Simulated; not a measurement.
Relaxing beryllium (fcc)

Level of theory: DFT, revPBE, plane waves (420 eV) with PAW, scalar-relativistic. The PAW files were generated under PBE, with cores re-solved for the functional.

k-point mesh 17×17×17, Fermi-Dirac smearing 0.1 eV, no spin polarisation. Cell and atoms relax.

Starting structure:

```yaml
crystal:
  lattice:
    - [0.00000, 1.59482, 1.59482]
    - [1.59482, 0.00000, 1.59482]
    - [1.59482, 1.59482, 0.00000]
  atoms:
    - { symbol: Be, position: [0.00000, 0.00000, 0.00000] }
```

Problem. The pressure at the start is -0.7 GPa. By how much does the volume change?

Solution. From 8.11 to 8.06 Å³ per atom, -0.6 %. The final cell has a = 3.183 Å.

Problem. How much energy does the relaxation gain?

Solution. 0.1 meV per atom.

Path of the relaxation (the plane waves are chosen anew near the end, which can shift the energy a little):

| step | E − E(final) (meV/atom) | V (Å³/atom) | P (GPa) | max force (eV/Å) |
| --- | --- | --- | --- | --- |
| 0 | 0.12 | 8.113 | -0.72 | 0.000 |
| 1 | 0.02 | 8.085 | -0.33 | 0.000 |
| 2 | -0.02 | 8.061 | 0.01 | 0.000 |
| 3 | 0.00 | 8.061 | 0.00 | 0.000 |

Run time: the revPBE relaxation behind this took 1.1 s of wall time on 2 threads (processor not recorded). The program was a development build.
